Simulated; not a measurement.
Theory: DFT PBE, scalar-relativistic, plane waves, PAW. All cells share a 420 eV cutoff and Γ-centred k meshes spaced about 0.3 Å⁻¹ or finer (0.25 for metals, 2π included). No spin polarisation.

This relaxed BiMo3 cell comes from a structure search over trial cells.

```
Bi Mo
1.0
     5.19771    0.00000    0.00000
     0.00000    5.19771    0.00000
     0.00000    0.00000    5.19771
Bi Mo
2 6
Cartesian
  0.0000 0.0000 0.0000
  2.5989 2.5989 2.5989
  1.2994 0.0000 2.5989
  3.8983 0.0000 2.5989
  0.0000 2.5989 1.2994
  0.0000 2.5989 3.8983
  2.5989 3.8983 0.0000
  2.5989 1.2994 0.0000
```

Question: Is this structure dynamically stable?

Answer: As far as tested, yes. The phonons at Γ show no imaginary mode. (Phonon run: 6×6×6 k mesh, Gaussian smearing of 0.10 eV.) After random moves of the atoms it relaxes back. Other q points weren't tested. The optical modes at Γ run from 68 to 218 cm⁻¹. The cell is of the A15 type. Bi is surrounded by 12 Mo at 2.91 Å; Mo is surrounded by 2 Mo at 2.60 Å, 4 Bi at 2.91 Å and 8 Mo at 3.18 Å.

Spin–orbit coupling, which can matter for Bi, is left out. Phonons of metals hang on the k mesh and the smearing.

Wall time of the runs, where recorded: PBE cell relaxation (8 atoms), 86 s on one thread; PBE phonon run, 1.9 min on 3 threads. They ran on Intel Xeon at 2.7 GHz. The times give a sense of scale, and aren't a controlled comparison. The hosts were shared, and the program was a development build.
